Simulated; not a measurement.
The polar optical mode of RbCl at 3.5 GPa, worked through

These are results of an electronic-structure code, DFT LDA, scalar-relativistic, plane waves, PAW, not measurements. Cutoff 420 eV, 6×6×6 k-points (Γ-centred), fixed occupations. No spin polarisation. Phonons by linear response, acoustic sum rule imposed.

The cell is fixed (symmetry leaves no force on the atoms) and stands under 3.5 GPa:
```cif
data_structure
_symmetry_space_group_name_H-M 'F-43m'
_symmetry_Int_Tables_number 216
_cell_length_a 6.7158
_cell_length_b 6.7158
_cell_length_c 6.7158
_cell_angle_alpha 90.000
_cell_angle_beta 90.000
_cell_angle_gamma 90.000
_cell_volume 302.90
loop_
_atom_site_label
_atom_site_type_symbol
_atom_site_symmetry_multiplicity
_atom_site_Wyckoff_symbol
_atom_site_fract_x
_atom_site_fract_y
_atom_site_fract_z
_atom_site_occupancy
Rb1 Rb 4 a 0.00000 0.00000 0.00000 1
Cl1 Cl 4 d 0.25000 0.25000 0.75000 1
```

The cell is the ideal cubic zincblende prototype; this isn't the usual structure of the compound.

Linear response gives ν_TO = 194.8 cm⁻¹, Born charges ±1.050 e (positive on Rb) and ε∞ = 2.218. The primitive cell holds 75.724 Å³, and the masses are 85.468 and 35.450 amu.

**Question.** Find ν_LO and the static dielectric constant.

**Answer.** The long-wave field adds a restoring force: ω_LO² − ω_TO² = Z*²e²/(ε_vac ε∞ μV). In these units ν_LO² − ν_TO² = 4.92064×10⁷ Z*²/(μ V ε∞) cm⁻², with μ = m₁m₂/(m₁ + m₂) = 25.057 amu: 12886 cm⁻². So ν_LO = √(194.8² + 12886) = 225.5 cm⁻¹, and the run gives 225.5. Lyddane–Sachs–Teller then gives ε0 = ε∞ (ν_LO/ν_TO)² = 2.97, against 2.97 in the run (it forms both from the same three quantities, so the match checks the arithmetic only). Between ν_TO and ν_LO the dielectric function is negative and an undamped crystal reflects fully: a reststrahlen band from 44.4 to 51.3 μm.

**Question.** What do the Clausius–Mossotti polarisability and the Szigeti charge come to?

**Answer.** With the Lorentz local field, α = (3V/4π)(ε∞ − 1)/(ε∞ + 2) = 5.22 Å³ for the pair, and e_S = 3Z*/(ε∞ + 2) = 0.75 e. The Born charge includes the electrons' response to the dipole's own local field, and e_S takes that enhancement out. The Lorentz field assumes point-like polarisable ions, a fair picture at this small ε∞.

**Question.** How strongly does a slow electron couple to the LO mode?

**Answer.** For one isotropic parabolic band, Fröhlich's constant is α_F = (1/ε∞ − 1/ε0) √(m* Ry/ħω_LO), with Ry = 13.606 eV, ħω_LO = 28.0 meV and m* in free-electron masses: α_F = 0.1143 × 22.06 × √m* = 2.52 √m*. The band mass isn't part of this run; for m* = 0.1, 0.3 and 1 it gives 0.80, 1.38, 2.52. In weak coupling the polaron lies α_F ħω_LO below the band edge (39 meV at m* = 0.3) with a mass m*(1 + α_F/6); past α_F of about 5 or 6 that expansion fails. A semilocal functional's ε∞ tends to be too large, which taken alone lowers α_F.

Cost: 1 run of about 2.8 core-minutes, on Intel Xeon Processor @ 2.50GHz (Skylake/Cascade Lake) (shared hosts).